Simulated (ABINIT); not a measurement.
Runs of ABINIT 10.8.3 (patched build) on AlCl. It takes space group Fm-3m (No. 225, cubic). The conventional cell has a = 5.697 Å, b = 5.697 Å, c = 5.697 Å, α = 90.00°, β = 90.00°, γ = 90.00°. Al (site symmetry m-3m) has 6 Cl at 2.85 Å as nearest neighbours. Cl (site symmetry m-3m) is surrounded by 6 Al at 2.85 Å. The cell was built by a generator and needn't be a form met in nature.

| task | level | potentials or basis | cell | k mesh | cutoff (eV) | smearing | cell freedom (optcell) | optimiser (ionmov) | cutoff smearing ecutsm (Ha) | force stop (Ha/bohr) | cutoff of the screening (Ha) | mesh quality | gap on the mesh (eV) | pressure (GPa) |
| --- | --- | --- | --- | --- | --- | --- | --- | --- | --- | --- | --- | --- | --- | --- |
| single point | PBE | PseudoDojo NC SR PBE v0.5 stringent | as given | 6 × 6 × 6 | 680 | fermi-dirac 0.05 eV | - | - | - | - | - | not flagged | 0.53 | 5.4 |
| relaxation of cell and atoms | LDA | PseudoDojo NC SR LDA v0.4.1 standard | relaxed | 6 × 6 × 6 | 762 | fermi-dirac 0.05 eV | 2 | 2 | 0.5 | 2e-05 | - | not flagged | 0.21 | 0.0 |
| single point | LDA | JTH PAW LDA v2.0 | as given | 6 × 6 × 6 | 517 | fermi-dirac 0.05 eV | - | - | - | - | - | not flagged | 0.61 | (a) |
| single point | PBE | PseudoDojo NC SR PBE v0.4 stringent | atoms moved at random | 6 × 6 × 6 | 1020 | fermi-dirac 0.05 eV | - | - | - | - | - | not flagged | 0.56 | 6.1 |
| single point | LDA | PseudoDojo NC SR LDA v0.4.1 standard | as given | 6 × 6 × 6 | 762 | fermi-dirac 0.05 eV | - | - | - | - | - | not flagged | 0.61 | 2.1 |
| single point | r2SCAN | PseudoDojo NC SR PBE v0.5 stringent | as given | 6 × 6 × 6 | 816 | fermi-dirac 0.05 eV | - | - | - | - | - | not flagged | 0.34 | 5.4 |
| single point | LDA | PseudoDojo NC SR LDA v0.4.1 standard | cell relaxed | 6 × 6 × 6 | 762 | fermi-dirac 0.05 eV | - | - | - | - | - | not flagged | 0.21 | 0.0 |

Alike in all rows: no spin polarisation.

Fill in the values left out.

(a) 2.0.

Caveats: the cutoff is short for stress, so the pressure is rough (some runs); a meta-GGA on potentials with a model core is unreliable (some runs); the potentials were made for another functional, which shifts forces and pressure (some runs).

A k mesh can miss the band edges.

Wall-clock times with 2 atoms in the input: LDA single point (3 runs), 4.4 to 11 s each; LDA cell relaxation, 55 s; PBE single point (2 runs), 6.7 s to 2 min each; r2SCAN single point, 92 s. They ran on one thread of Arm Neoverse V1 or Arm Neoverse V2. Launch command: `abinit run.abi > log 2>&1`. This isn't a like-for-like benchmark. The hosts were shared with other jobs.
